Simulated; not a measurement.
All numbers below come from DFT PBE, scalar-relativistic, plane waves, PAW. Cutoff 420 eV, Γ-centred meshes of about 0.25 Å⁻¹ or finer for metals and 0.3 Å⁻¹ for insulators (2π included), Gaussian smearing. No spin polarisation.

Temperature and zero-point effects are left out.

Two relaxed structures of KZnI₃:

A.

```yaml
crystal:
  lattice:
    - [-2.74817, 2.74817, 7.44376]
    - [2.74817, -2.74817, 7.44376]
    - [2.74817, 2.74817, -7.44376]
  atoms:
    - { symbol: K, position: [0.62058, 0.62058, 0.00000] }
    - { symbol: Zn, position: [0.22362, 0.22362, 0.00000] }
    - { symbol: I, position: [0.78145, 0.28145, 0.50000] }
    - { symbol: I, position: [0.28145, 0.78145, 0.50000] }
    - { symbol: I, position: [0.04970, 0.04970, 0.00000] }
```

B.

```yaml
crystal:
  lattice:
    - [4.06282, 2.34567, 6.46918]
    - [-4.06282, 2.34567, 6.46918]
    - [0.00000, -4.69134, 6.46918]
  atoms:
    - { symbol: K, position: [0.25000, 0.25000, 0.25000] }
    - { symbol: K, position: [0.75000, 0.75000, 0.75000] }
    - { symbol: Zn, position: [0.00000, 0.00000, 0.00000] }
    - { symbol: Zn, position: [0.50000, 0.50000, 0.50000] }
    - { symbol: I, position: [0.81890, 0.68110, 0.25000] }
    - { symbol: I, position: [0.25000, 0.81890, 0.68110] }
    - { symbol: I, position: [0.68110, 0.25000, 0.81890] }
    - { symbol: I, position: [0.18110, 0.31890, 0.75000] }
    - { symbol: I, position: [0.75000, 0.18110, 0.31890] }
    - { symbol: I, position: [0.31890, 0.75000, 0.18110] }
```

Question: Which is lower in energy, and by how much?

Answer: A is lower, by 3 meV/atom. A has space group I4mm (No. 107), 45.0 Å³/atom and a gap of 0.09 eV on its mesh; B has space group R-3c (No. 167), 37.0 Å³/atom and a gap of 0.66 eV. Counting I atoms around K and Zn (those within 1.25 times the shortest such distance or 1.15 times the sum of covalent radii; a plus sign parts nearer from farther groups), A has K 4+4, Zn 1+4 and B has K 3+6, Zn 6. In A, around K lie 4 I at 3.65 Å, 4 I at 4.03 Å and 4 Zn at 4.18 Å; Zn has 1 I at 2.59 Å, 4 I at 2.88 Å and 4 K at 4.18 Å; around I on a site of symmetry 2mm lie 2 Zn at 2.88 Å and 2 K at 3.65 Å; 1 more site not described. In B, K is surrounded by 3 I at 3.50 Å and 6 I at 4.03 Å; Zn is surrounded by 6 I at 2.90 Å; around I lie 2 Zn at 2.90 Å and 1 K at 3.50 Å. Both come from trial cells of a structure search, whose lowest cell (R3, 53.2 Å³/atom) lies 110 meV/atom below the lower of the two.

No dispersion correction is applied, so the spacing and binding between layers, chains or molecules are poorly described (I4mm), and this can change margins and order among such cells. Spin–orbit coupling, which can matter for I, is left out. Kohn–Sham gaps at this level usually fall short of measured ones. The missing spin–orbit coupling can work the other way here. Small gaps are read on the mesh alone, and bands can cross between its points. Cells relaxed within their symmetry can be saddle points. Some candidate types were left out of the draw beforehand, so a known form may be missing.

Time and hardware: 3 of the runs behind this (PBE cell relaxation; inputs of 5 to 10 atoms) needed 3.6 to 9.2 min of wall time each, on one thread of Arm Neoverse V2. Launch command: `dft run input.yaml --threads 1 --pin off --max-ram 2560MiB --backend cpu --events-out ev --progress --plain --runs-dir out`. The hosts were shared with other jobs. The program was a development build.
